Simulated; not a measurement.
SiRu: zone-centre modes

Computed with an electronic-structure code, DFT PBE, scalar-relativistic, plane waves, PAW. Plane waves to 420 eV; Γ-centred k mesh 20×20×20; Fermi-Dirac smearing of 0.15 eV. No spin polarisation. Phonons by linear response, acoustic sum rule imposed.

The cell, relaxed at this level:
```
Si Ru
1.0
     2.93692    0.00000    0.00000
     0.00000    2.93692    0.00000
     0.00000    0.00000    2.93692
Si Ru
1 1
Cartesian
  1.4685 1.4685 1.4685
  0.0000 0.0000 0.0000
```

It comes from a database structure that was distorted and then relaxed. In a metal, frequencies depend on the k mesh and the smearing, soft modes most. It needn't be the stable form of this composition.

**Question.** Is this structure stable against zone-centre distortions?

**Answer.** Yes, at Γ: no optical mode is imaginary. Strains and other wave vectors aren't tested by this run.

**Question.** List the optical modes at Γ (i marks imaginary ones).

**Answer.**
```json
{"frequency (cm⁻¹)": "224", "degeneracy": "3"}
```

Timing: the PBE phonon run behind this took 24 s of wall time on one thread of AMD EPYC 9R45 (Zen 5), with a peak memory of 1.1 GiB. The command was `dft run input.yaml --threads 1 --pin off --max-ram 2560MiB --backend cpu --events-out ev --progress --plain --runs-dir out`. The host was shared, and the program was a development build.
